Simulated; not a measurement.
**Ti4AlN3 at a changed volume — electrostatic potentials at the N nuclei**

Cell: a COD entry, relaxed with PBE at fixed cell and then changed (volume scaled by 0.94, ions relaxed).

```cif
data_Ti4AlN3
_symmetry_space_group_name_H-M 'P6_3/mmc'
_symmetry_Int_Tables_number 194
_cell_length_a 2.9299
_cell_length_b 2.9299
_cell_length_c 22.9184
_cell_angle_alpha 90.000
_cell_angle_beta 90.000
_cell_angle_gamma 120.000
loop_
_atom_site_label
_atom_site_type_symbol
_atom_site_symmetry_multiplicity
_atom_site_Wyckoff_symbol
_atom_site_fract_x
_atom_site_fract_y
_atom_site_fract_z
Ti1 Ti 4 e 0.0000 0.0000 0.1561
Ti5 Ti 4 f 0.3333 0.6667 0.0543
Al Al 2 c 0.3333 0.6667 0.2500
N11 N 2 a 0.0000 0.0000 0.0000
N13 N 4 f 0.6667 0.3333 0.1065
```

One atom of each set is listed.

The numbers come from a DFT calculation (PBE, plane waves and PAW, scalar-relativistic, 420 eV cutoff, Γ-centred 14×14×2 k-points, Fermi–Dirac smearing 0.05 eV).

The potential at a nucleus is that of all electrons and the other nuclei. A higher potential binds the core electrons more strongly, so differences between sites of one element are the initial-state part of core-level shifts.

(1) Rank the N sites by the potential at the nucleus, lowest first, and give each against the lowest.
A. N11: 6 Ti at 2.10 Å
B. N13: 6 Ti at 2.04–2.07 Å

Results:

(1) A (0.00 V), B (0.16 V).

At this changed cell the PBE pressure is 15 GPa.

Cost: the run behind this (16 atoms in its input) needed 34 s of wall time on 4 threads of Intel Xeon Platinum 8259CL (Skylake/Cascade Lake), with a peak memory of 1.1 GiB. The command was `dft run input.yaml --threads 4 --pin off --max-ram 8192MiB --backend cpu --events-out ev --progress --plain --runs-dir out`. The host was shared with other jobs. The program was a development build.
